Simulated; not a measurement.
Elements on the sites of an ideal zinc blende lattice, at a guessed lattice constant:

```
CELL_PARAMETERS angstrom
2.27245 2.27245 4.54490
-2.27245 -2.27245 4.54490
6.81735 -4.54490 2.27245
ATOMIC_POSITIONS crystal
B 0.40000 0.00000 0.20000
B 0.30000 0.50000 0.40000
N 0.47500 0.37500 0.80000
N 0.97500 0.87500 0.80000
N 0.37500 0.87500 0.00000
N 0.77500 0.87500 0.20000
N 0.67500 0.37500 0.40000
N 0.17500 0.87500 0.40000
N 0.07500 0.37500 0.60000
N 0.87500 0.37500 0.00000
N 0.27500 0.37500 0.20000
Al 0.10000 0.50000 0.80000
Al 0.60000 0.00000 0.80000
Al 0.80000 0.00000 0.40000
Al 0.70000 0.50000 0.60000
Al 0.50000 0.50000 0.00000
Al 0.90000 0.50000 0.20000
In 0.00000 0.00000 0.00000
Tl 0.20000 0.00000 0.60000
Bi 0.57500 0.87500 0.60000
```

Cell and atoms were relaxed without symmetry on coarser meshes and computed once more. All numbers below come from an electronic-structure code, DFT PBEsol, scalar-relativistic, plane waves, PAW.

Cutoff 420 eV; k points 7×6×4 on the computed 20-atom cell (Γ-centred); Gaussian smearing, width 0.10 eV; no spin polarisation.

The relaxation ran on 3×3×2 (shifted) and then 4×4×3 k points with a smearing of 0.1 eV, from sites shaken by 0.02 Å.

What does the relaxation give?

A volume of 12.27 Å³/atom and a gap on the mesh of 0.25 eV. It lies 0.52 eV/atom below the elements' standard states (static lattices, no corrections for gases). The atoms leave their sites by 0.52 Å (root mean square) and 1.33 Å at most, and the cell stretches by up to 7.7 % at fixed volume, so the lattice hasn't survived.

```xyz
20
Lattice="2.2290 2.1623 4.3297 -2.5839 -2.5990 4.7252 6.8288 -4.5685 2.2158" Properties=species:S:1:pos:R:3 pbc="T T T"
B    -0.2207   -2.2895    6.5389
B     2.3532   -2.3415    4.2664
N     5.8891   -3.6750    5.6170
N     5.5956   -3.7471    9.9927
N    -1.0940   -1.3227    5.8242
N     0.6847   -1.7100    7.5979
N     3.1255   -1.5100    5.3664
N     2.1652   -1.0287    1.4082
N     3.1652   -3.4922    3.6168
N     1.0747    0.8016    5.7296
N     1.0239   -1.8926    3.8632
Al    4.4830   -4.7427    4.6120
Al    7.2171   -2.6258    4.6424
Al    3.8511   -0.0125    4.4250
Al    4.7246   -2.2421    6.3138
Al    0.0487   -0.3726    4.6116
Al    2.1417   -0.5017    6.8108
In    0.0576    0.0446    0.1623
Tl    1.4944   -4.6435    6.5793
Bi    3.3876   -3.5175    8.0468
```

Spin-orbit coupling is left out, which matters for the bands of heavy elements. An odd mesh misses points on the zone edge, so a gap read on it can be too wide.

Cost: 2 runs of about 11 core-minutes in all (earlier runs that led there not counted), on Arm Neoverse V2 (shared hosts).